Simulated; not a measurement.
**Trial structures of Cd₃O: starts and ends**

Method: DFT PBE, scalar-relativistic, plane waves, PAW. All cells share a 420 eV cutoff and Γ-centred k meshes spaced about 0.3 Å⁻¹ or finer (0.25 for metals, 2π included). No spin polarisation in the final relaxations.

Each guess was relaxed in cell and atoms at zero pressure, within the symmetry of its start. Temperature and zero-point effects are left out. Coordination counts Cd atoms around O (those within 1.25 times the shortest such distance or 1.15 times the sum of covalent radii, 1.27 where that leaves under three; a plus sign parts nearer from farther groups).

```csv
guess,made from,start group,V start (Å³/atom),end group,V end (Å³/atom),coordination at the end,gap on mesh (eV),E over the lowest end (meV/atom)
1,random cell,P6_3/mcm,20.9,P6_3/mcm,19.0,O 6,0,0
2,Pd3S type,Cmcm,18.8,Cmcm,20.3,O 4,0,92
3,Zn3Ag type,P-6m2,18.9,?,?,?,?,?
4,random cell,Pnnm,22.7,Immm,19.2,O 4+2,0,67
```

Guess 3 as it starts:

```xyz
4
Lattice="3.0743 0.0000 0.0000 -1.5371 2.6624 0.0000 0.0000 0.0000 9.2415" Properties=species:S:1:pos:R:3 pbc="T T T"
Cd    1.5371    0.8875    4.6208
Cd    0.0000    1.7749    2.3732
Cd    0.0000    1.7749    6.8683
O     1.5371    0.8875    0.0000
```

**Question.** Fill in the missing row: what does this guess relax into, and where does it rank?

**Answer.** It ends in space group P-6m2 (No. 187), with a = 3.307 Å, c = 7.748 Å, 18.3 Å³/atom and no gap; its coordination is O 6. It lies 17 meV/atom over the lowest end, above guess 1 and below guess 4. Counting Cd atoms around O, this end and the lowest (guess 1) both have O 6.

```
Cd O
1.0
     3.30724    0.00000    0.00000
    -1.65362    2.86415    0.00000
     0.00000    0.00000    7.74789
Cd O
3 1
Cartesian
  1.6536 0.9547 3.8739
  0.0000 1.9094 1.4874
  0.0000 1.9094 6.2605
  1.6536 0.9547 0.0000
```

The zero of energy is the elements' standard structures at the same level (O₂ as a molecule); no fitted shifts are applied.

**Question.** Is the lowest end bound against the elements?

**Answer.** Yes: its formation energy is −0.39 eV/atom. It lies below the elements, which doesn't yet make it stable against other compounds or structures.

With atoms moved at random, P6_3/mcm came back. Without a clear test, and held by symmetry: P-6m2, Immm and Cmcm. A lower structure may well exist outside this small set. Some types were kept out of the candidates beforehand, so the set may lack a known form.

The two ends with six Cd around each O lie lowest, while the 4+2 and fourfold ends are clearly higher. This suggests that O²⁻ gains from a fuller shell of Cd cations, mainly through electrostatic attraction. Density alone does not set the order, since the P-6m2 end is more compact than the lowest one. The 17 meV/atom between these two must come from something the O count misses, probably the linking of the O-centred polyhedra and the Cd–Cd packing.

The absence of a gap fits the electron count: oxide formation uses only two of the six valence s electrons of three Cd atoms, leaving the rest in Cd 5s/5p bands. In the P-6m2 end this division is visible in space, with O in trigonal prisms between Cd layers and a further Cd layer bonded only to metal. The negative formation energy thus mainly reflects Cd–O bonding, and separation into rocksalt CdO and Cd metal, the probable outcome, remains the decisive test.

Cost: 8 of the runs behind this (inputs of 4 to 8 atoms; 1 unconverged or failed) lasted 30 s to 8.4 min of wall time each (median 1.9 min), on one thread of AMD EPYC 7R43 (Zen 3). Launch command: `dft run input.yaml --threads 1 --pin off --max-ram 2560MiB --backend cpu --events-out ev --progress --plain --runs-dir out`. The hosts were shared with other jobs. The program was a development build.
